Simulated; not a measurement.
## HfZr2S6: competing structures

The calculation used an electronic-structure code, DFT PBE, scalar-relativistic, plane waves, PAW. Settings: cutoff 420 eV, Γ-centred meshes spaced at most about 0.3 Å⁻¹ (2π included), Gaussian smearing. No spin polarisation.

The zero of energy is the elements' standard structures at the same level; no fitted shifts are applied.

Temperature and zero-point effects are left out. Only the structures computed here compete, so a lower one can exist. No dispersion correction is applied, so the spacing and binding between layers, chains or molecules are poorly described (R-3, P-31m, P-3m1), and this can change margins and order among such cells. Spin–orbit coupling, which can matter for Hf, is left out. Kohn–Sham gaps at this level usually fall short of measured ones. The reference form of S is held partly by dispersion forces, which this level lacks.

Invented guesses were relaxed alike, and ends that match in structure were merged. ΔE counts from the first row. Coordination counts S atoms around Hf and Zr (those within 1.25 times the shortest such distance or 1.15 times the sum of covalent radii). The ends were matched against large subsets of the Crystallography Open Database and the Materials Project, so a missing match doesn't prove that a structure is unreported.

```json
{"#": "1", "reached from": "Zr and Hf ordered on cadmium iodide sites", "type and space group": "R-3 (No. 148)", "atoms": "9", "Å³/atom": "26.4", "coordination": "Hf 6, Zr 6", "ΔE (meV/atom)": "0", "gap on mesh (eV)": "1.16", "in databases": "no match"}
{"#": "2", "reached from": "Zr and Hf ordered on cadmium iodide sites", "type and space group": "P-31m (No. 162)", "atoms": "9", "Å³/atom": "26.4", "coordination": "Hf 6, Zr 6", "ΔE (meV/atom)": "0", "gap on mesh (eV)": "1.16", "in databases": "no match"}
{"#": "3", "reached from": "Zr and Hf ordered on cadmium iodide sites", "type and space group": "P-3m1 (No. 164)", "atoms": "9", "Å³/atom": "26.4", "coordination": "Hf 6, Zr 6", "ΔE (meV/atom)": "0", "gap on mesh (eV)": "1.13", "in databases": "no match"}
```

The first two are tied within the noise. The first: Space group R-3 (No. 148), trigonal, a = 6.364 Å, c = 20.328 Å. Zr has 6 S at 2.57 Å, 3 Hf at 3.67 Å and 3 Zr at 3.67 Å; Hf is surrounded by 6 S at 2.56 Å and 6 Zr at 3.67 Å; S is surrounded by 1 Hf at 2.56 Å and 2 Zr at 2.57 Å. Its energy over the elements is −1.570 eV/atom. Whether it is stable depends on the other phases of the system, which aren't compared here. An observed structure of this formula, if there is one, may be missing.

```
CELL_PARAMETERS angstrom
3.18188 1.83706 6.77584
-3.18188 1.83706 6.77584
0.00000 -3.67412 6.77584
ATOMIC_POSITIONS crystal
Zr 0.83334 0.83334 0.83334
Zr 0.16666 0.16666 0.16666
Hf 0.50000 0.50000 0.50000
S 0.24020 0.57121 0.90225
S 0.90225 0.24020 0.57121
S 0.57121 0.90225 0.24020
S 0.42879 0.09775 0.75980
S 0.09775 0.75980 0.42879
S 0.75980 0.42879 0.09775
```

The second: Space group P-31m (No. 162), trigonal, a = 6.364 Å, c = 6.776 Å. Zr has 6 S at 2.57 Å, 3 Hf at 3.67 Å and 3 Zr at 3.67 Å; Hf is surrounded by 6 S at 2.56 Å and 6 Zr at 3.67 Å; S has 1 Hf at 2.56 Å and 2 Zr at 2.57 Å. Counting S atoms around Hf and Zr, the first and the second both have Hf 6, Zr 6. Shaken at random and relaxed again, row 1 came back. Cells without such a test can be saddle points.

Space group P-31m (No. 162). a = 6.364 Å, b = 6.364 Å, c = 6.776 Å, α = 90.00°, β = 90.00°, γ = 120.00°
```
atom  site  symmetry       x       y       z
  Zr    2c       3.2  0.6667  0.3333  0.0000
  Hf    1a      -3.m  0.0000  0.0000  0.0000
   S    6k       ..m  0.3310  0.3310  0.7864
```
